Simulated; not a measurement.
Theory: DFT PBE, scalar-relativistic, plane waves, PAW. All cells share a 420 eV cutoff and Γ-centred k meshes spaced about 0.3 Å⁻¹ or finer (0.25 for metals, 2π included). No spin polarisation.

Temperature and zero-point effects are left out.

Compare these two cells of Ta2Nb3B, each relaxed at this level.

1.

```xyz
6
Lattice="3.2465 0.0000 0.0000 0.0000 3.2465 0.0000 0.0000 0.0000 9.1631" Properties=species:S:1:pos:R:3 pbc="T T T"
Ta    0.0000    0.0000    2.8992
Ta    0.0000    0.0000    6.2639
Nb    1.6233    1.6233    1.2273
Nb    1.6233    1.6233    4.5816
Nb    1.6233    1.6233    7.9359
B     0.0000    0.0000    0.0000
```

2.

```xyz
6
Lattice="1.5953 0.9211 11.4757 -1.5953 0.9211 11.4757 0.0000 -1.8421 11.4757" Properties=species:S:1:pos:R:3 pbc="T T T"
Ta    0.0000    0.0000   30.7996
Ta    0.0000    0.0000    3.6275
Nb    0.0000    0.0000   17.2136
Nb    0.0000    0.0000   10.1999
Nb    0.0000    0.0000   24.2273
B     0.0000    0.0000    0.0000
```

Task: Which is lower in energy, and by how much?

Result: Cell 1 is lower, by 39 meV/atom. Cell 1 has space group P4/mmm (No. 123), 16.1 Å³/atom and no gap on its mesh; cell 2 has space group R-3m (No. 166), 16.9 Å³/atom and no gap. Counting Nb or Ta atoms around B (for each partner element, those within 1.25 times its shortest distance or 1.15 times the sum of covalent radii, where it is the nearest in units of that sum or under 1.3), cell 1 has B 10 and cell 2 has B 6. The denser one is the lower, and pressure would at first widen the difference. In cell 1, Ta has 8 Nb at 2.84–2.85 Å, 1 B at 2.90 Å and 5 Ta at 3.25–3.36 Å; around Nb on a site of symmetry 4mm lie 1 Nb at 2.45 Å, 4 B at 2.60 Å, 4 Ta at 2.84 Å and 5 Nb at 3.25–3.35 Å; around B lie 8 Nb at 2.60 Å, 2 Ta at 2.90 Å and 4 B at 3.25 Å; 1 more site not described. In cell 2, Ta is surrounded by 3 Nb at 2.80 Å, 3 Nb at 2.99 Å, 6 Ta at 3.19 Å and 1 B at 3.63 Å; Nb on a site of symmetry -3m has 6 Ta at 2.80 Å and 6 Nb at 3.19 Å; around B lie 6 Nb at 2.24 Å, 6 B at 3.19 Å and 2 Ta at 3.63 Å; 1 more site not described. Both come from trial cells of a structure search, whose lowest cell (I4/mmm, 16.7 Å³/atom) lies 67 meV/atom below the lower of the two.

Spin–orbit coupling, which can matter for Ta, is left out. Trial moments fell under 0.15 μB along the way in P4/mmm and R-3m; another start might hold them. With atoms moved at random, cell 1 came back. Cell 2 had no clear such test and can be a saddle point. Some candidate types were left out of the draw beforehand, so a known form may be missing.

Wall time of the runs with 6 atoms in the input, where recorded: PBE single point (2 runs), 8.5 to 12 s each; PBE cell relaxation (3 runs), 49 s to 2.4 min each. They ran on one thread of Intel Xeon 6975P-C (Granite Rapids). Launch command: `dft run input.yaml --threads 1 --pin off --max-ram 2560MiB --backend cpu --events-out ev --progress --plain --runs-dir out`. Each time covers all that its run computed. The hosts were shared, so the times are rough. The program was a development build.
